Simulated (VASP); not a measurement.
The system is NdTe.

```xyz
2
Lattice="0.0000 3.4450 3.4450 3.4450 0.0000 3.4450 3.4450 3.4450 0.0000" Properties=species:S:1:pos:R:3 pbc="T T T"
Nd    0.0000    0.0000    0.0000
Te    1.7225    1.7225    1.7225
```

The cell comes from a database or a generator and needn't be the stable form of this composition.

| Property | Result |
| --- | --- |
| Program | VASP 6.6.1 |
| Task | relaxation of cell and atoms |
| Functional | BLYP |
| Potentials or basis | VASP PAW PBE potentials, release 64 (Nd, Te) |
| Cutoff | 600 eV |
| k mesh | 5 × 5 × 5 |
| Occupations | fermi-dirac, width 0.05 eV |
| Spin | collinear spin, ferromagnetic start |
| Starting moments | [3.0, 0.0] μB |

At the start: pressure 7.8 GPa; volume 40.88 Å³/atom.

**Question.** How do energy, volume and symmetry change on relaxing?

**Answer.** Over 21 steps the energy falls by 433.9 meV/atom and the volume is 51.55 Å³/atom (+26.1 %); space group F-43m (No. 216, to 0.05 Å); moment 3.99 μB per cell.

The path:
```
step  energy change (eV)  largest force (eV/Å)  pressure (GPa)  volume (Å³)
   1              0.0000                0.0000            7.76        81.77
   2             -0.8562                0.0000           -0.84       107.52
   3             -0.8621                0.0000           -0.59       106.19
   4             -0.8676                0.0000           -0.13       103.84
   5             -0.8678                0.0000           -0.07       103.20
   6             -0.8675                0.0000            0.12       102.51
   7             -0.8675                0.0000            0.15       102.52
   8             -0.8675                0.0000            0.15       102.53
   9             -0.8675                0.0000            0.11       102.53
  10             -0.8675                0.0000            0.15       102.53
  11             -0.8675                0.0000            0.14       102.54
  12             -0.8675                0.0000            0.14       102.54
  13             -0.8676                0.0000            0.15       102.54
  14             -0.8676                0.0000            0.14       102.55
  15             -0.8676                0.0000            0.14       102.57
  16             -0.8676                0.0000            0.13       102.61
  17             -0.8677                0.0000            0.09       102.69
  18             -0.8678                0.0000            0.06       102.85
  19             -0.8678                0.0000           -0.04       103.16
  20             -0.8678                0.0000            0.05       103.03
  21             -0.8678                0.0000            0.01       103.11
```

Final structure:
```xyz
2
Lattice="0.0000 3.7218 3.7218 3.7218 0.0000 3.7218 3.7218 3.7218 0.0000" Properties=species:S:1:pos:R:3 pbc="T T T"
Nd    7.4436    7.4436    7.4436
Te    1.8609    1.8609    1.8609
```

Caveat: the magnetic or orbital state may not be the lowest; the electronic state changed during the relaxation; the volume moved by over 15 % at a fixed basis, so the end points are rough; the PAW data sets were made with another functional, which shifts forces and pressure a little; without U or exact exchange the f levels are misplaced, which can close gaps and shift moments and volumes.

Cost: the BLYP cell relaxation behind this (2 atoms in its input) took 14 min of wall time on one MPI rank of Intel Xeon Platinum 8488C (Sapphire Rapids). Launch command: `mpirun -np 1 vasp_std > vasp.out`. The host was shared, so the time is rough.
